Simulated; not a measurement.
**Structure search: one RbGe candidate**

All numbers below come from an electronic-structure code, DFT PBE, scalar-relativistic, plane waves, PAW. Cutoff 420 eV, Gaussian smearing, Γ-centred meshes. Cell and atoms relax first on a coarse mesh and then on a finer one. In between, the cell is made exact in the group found at 0.06 Å. In metals the finer mesh still leaves noise of several meV/atom or more. The steps can't lower the symmetry of their start. No spin polarisation.

A trial structure of RbGe was built thus: ordered superstructure of fcc (P4/nmm, No. 129) (sublattice all; occupants of the shared sites, in ratio, Ge: 2, Rb: 2). Lengths were set from tabulated atomic sizes, so they are only a guess.

Space group P4/nmm:1 (No. 129). a = 3.621 Å, b = 3.621 Å, c = 10.241 Å, α = 90.00°, β = 90.00°, γ = 90.00°
| atom | site | symmetry | x | y | z |
| --- | --- | --- | --- | --- | --- |
| Rb | 2c | 4mm | 0.5000 | 0.0000 | 0.1250 |
| Ge | 2c | 4mm | 0.5000 | 0.0000 | 0.6250 |

Formation energies are uncorrected and refer to the elements' standard structures at the same level.

Question: What does it relax into?

Answer: The symmetry stays P4/nmm (No. 129). The volume per atom grows by 14.0 %, from 33.6 to 38.3 Å³. The shortest distance goes from 3.62 Å (Rb–Ge, Ge–Ge and Rb–Rb) to 2.84 Å (Ge–Ge). The energy falls by about 0.69 eV/atom (the start's value is from the coarse mesh). Conventional cell: a = 3.739 Å, c = 10.945 Å. Around Rb lie 5 Ge at 3.56–3.65 Å and 4 Rb at 3.74 Å; Ge is surrounded by 4 Ge at 2.84 Å, 5 Rb at 3.56–3.65 Å and 4 Ge at 3.74 Å.

```
Rb Ge
1.0
     3.73921    0.00000    0.00000
     0.00000    3.73921    0.00000
     0.00000    0.00000   10.94518
Rb Ge
2 2
Direct
  0.50000 0.00000 0.22231
  0.00000 0.50000 0.77769
  0.50000 0.00000 0.54764
  0.00000 0.50000 0.45236
```

Question: How does it come out in energy, and is it a metal?

Answer: The formation energy is +0.13 eV/atom. The gap on the 12×12×4 mesh of the 4-atom cell is 0 eV (a metal).

A positive value: parting into the elements would lower its energy.

The last run used Gaussian smearing of 0.10 eV. A structure relaxed within its symmetry needn't be a true minimum.

Wall-clock times with 4 atoms in the input, where recorded: PBE single point, 3.7 s; PBE cell relaxation (2 runs), 44 to 85 s each. They ran on one thread of Intel Xeon Platinum 8488C (Sapphire Rapids). Launch command: `dft run input.yaml --threads 1 --pin off --max-ram 2048MiB --backend cpu --events-out ev --progress --plain --runs-dir out`. This isn't a like-for-like benchmark. The hosts were shared, so the times are rough. The program was a development build.
